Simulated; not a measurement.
GdB6 (CaB6-type structure)

Level of theory: DFT, PBE, scalar-relativistic, collinear spin; plane waves to 420 eV with PAW datasets, Γ-centred 8×8×8 mesh, 0.05 eV Gaussian smearing; PAW files: the program's generated set soft_2.

```yaml
crystal:
  lattice:
    - [4.11311, 0.00000, 0.00000]
    - [0.00000, 4.11311, 0.00000]
    - [0.00000, 0.00000, 4.11311]
  atoms:
    - { symbol: Gd, position: [0.00000, 0.00000, 0.00000] }
    - { symbol: B, position: [0.19918, 0.50000, 0.50000] }
    - { symbol: B, position: [0.80082, 0.50000, 0.50000] }
    - { symbol: B, position: [0.50000, 0.50000, 0.19918] }
    - { symbol: B, position: [0.50000, 0.50000, 0.80082] }
    - { symbol: B, position: [0.50000, 0.19918, 0.50000] }
    - { symbol: B, position: [0.50000, 0.80082, 0.50000] }
```

The start was a prototype's sites filled with these elements; the Crystallography Open Database holds the compound in this structure.

Magnetic state: ferromagnetic, site spin moments Gd 6.76 μB.

Task: Which orbitals carry the states at the Fermi level, and how many states are there?

Result: Within 0.1 eV of it: Gd 4f 57 %, B 2p 24 %, Gd 5d 17 % (shares among the projected shells). The Fermi level sits on a steep edge: the density of states is 1.2, 1.5 and 2.3 states/eV per cell at −0.1, 0 and +0.1 eV.

Density of states (tetrahedra, averaged over 0.5 eV; states/eV per cell of 7 atoms; energy in eV from the Fermi level; projections on Löwdin-orthogonalised atomic orbitals, summed over sites):

```tsv
E	total	B 2p	Gd 4f up	Gd 4f down	Gd 5d up	Gd 5d down
-7.60	1.2	0.8	0.0	0.0	0.0	0.0
-7.10	0.9	0.6	0.0	0.0	0.0	0.0
-6.60	1.2	0.8	0.0	0.0	0.0	0.0
-6.10	1.6	1.2	0.0	0.0	0.1	0.1
-5.60	2.5	1.9	0.1	0.0	0.1	0.1
-5.10	3.4	2.3	0.6	0.0	0.1	0.1
-4.60	14.9	2.0	12.4	0.0	0.1	0.1
-4.10	3.6	2.6	0.5	0.0	0.1	0.1
-3.60	2.7	2.2	0.1	0.0	0.1	0.1
-3.10	3.7	3.2	0.1	0.0	0.1	0.1
-2.60	2.4	2.2	0.0	0.0	0.0	0.0
-2.10	0.8	0.7	0.0	0.0	0.0	0.0
-1.60	0.6	0.5	0.0	0.0	0.1	0.0
-1.10	0.4	0.2	0.0	0.0	0.1	0.1
-0.60	0.6	0.3	0.0	0.1	0.1	0.1
-0.10	1.4	0.4	0.0	0.7	0.2	0.1
0.40	12.9	0.5	0.0	12.0	0.2	0.1
0.90	1.4	0.4	0.0	0.5	0.3	0.2
1.40	1.5	0.6	0.0	0.1	0.4	0.2
1.90	2.2	1.0	0.0	0.1	0.5	0.4
2.40	2.7	0.9	0.0	0.1	1.2	0.3
2.90	3.7	0.8	0.0	0.0	1.7	0.7
3.40	4.4	1.0	0.0	0.0	1.3	1.4
3.90	3.4	0.9	0.0	0.0	0.5	1.4
4.40	3.6	1.1	0.0	0.0	0.8	0.9
4.90	3.0	1.1	0.0	0.0	0.4	0.7
5.40	2.7	1.2	0.0	0.0	0.3	0.7
5.90	2.8	1.4	0.0	0.0	0.3	0.4
```

Without a U the 4f levels of Gd lie too near the Fermi level, so their share of the states there, and what hangs on it, is overstated. No spin–orbit coupling, a notable omission for heavy elements. The run wasn't fully tested for a lower electronic state. Site moments are of spin, integrated over atomic spheres. No antiparallel order was tried.

The run behind this (7 atoms in its input, 2 SCF iterations) took 12 s of wall time on 4 threads of Intel Xeon 6975P-C (Granite Rapids), with a peak memory of 0.59 GiB. The command was `dft run input.yaml --threads 4 --pin off --max-ram 8192MiB --backend cpu --events-out ev --progress --plain --runs-dir out`. The host was shared, and the program was a development build.
